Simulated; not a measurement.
Notes on Cs2LiYCl6

```
CELL_PARAMETERS angstrom
-0.00869 5.25810 5.26126
5.27008 0.00013 5.25244
5.27391 5.25311 -0.00370
ATOMIC_POSITIONS crystal
Y 0.02866 0.93046 0.01674
Cl 0.72576 0.27759 0.24671
Cl 0.24702 0.73210 0.23723
Cl 0.24435 0.76647 0.72590
Cl 0.72871 0.22634 0.78109
Cl 0.22944 0.23462 0.72882
Cl 0.75180 0.71829 0.23970
Li 0.52967 0.44708 0.51826
Cs 0.22487 0.24708 0.21129
Cs 0.74272 0.78160 0.75757
```

Method: PBE, no spin polarisation; PAW, plane waves to 420 eV, 3×3×3 (shifted by 0, 0.5, 0.5 steps) mesh, fermi-dirac occupations (width 0.1 eV), atoms fixed.

- Charges: Bader charges in e: Cs +0.86, Li +0.91, Y +2.06, Cl -0.83 to -0.71. In the mean Y gives up most and Cl takes most.
- Electronic structure: The gap on the k mesh is 4.75 eV; the mesh may miss the band edges, so the true gap of this level can be smaller.
- Forces: The largest is on Y1: 4.03 eV/Å, components (1.71, -3.62, 0.46). It makes 150° with the line to a nearest neighbour, Cl3 at 2.31 Å, pointing away from it.
- Stress: The pressure is 2.4 GPa (compression positive), so with the atoms held at these fractions the cell would first expand; the forces are large, so a full relaxation may end otherwise. The principal stresses 1.1, 1.8, 4.4 GPa differ, so its shape would change too.
- Formation energy: -2.08 eV an atom against the elements' usual phases (free molecules for gases, crystals otherwise, with no correction for O₂ or N₂), so it is bound against them; other compounds may still compete. Relaxing would lower it.

Origin: a strained cell with displaced atoms, so it need not be a known compound. Caveats: an odd or shifted mesh can miss the band edges, so this level's true gap may be smaller; atoms or cell far from equilibrium.

Cost: the run behind this (10 atoms in its input) took 45 s of wall time on 2 threads (processor not recorded). The program was a development build.
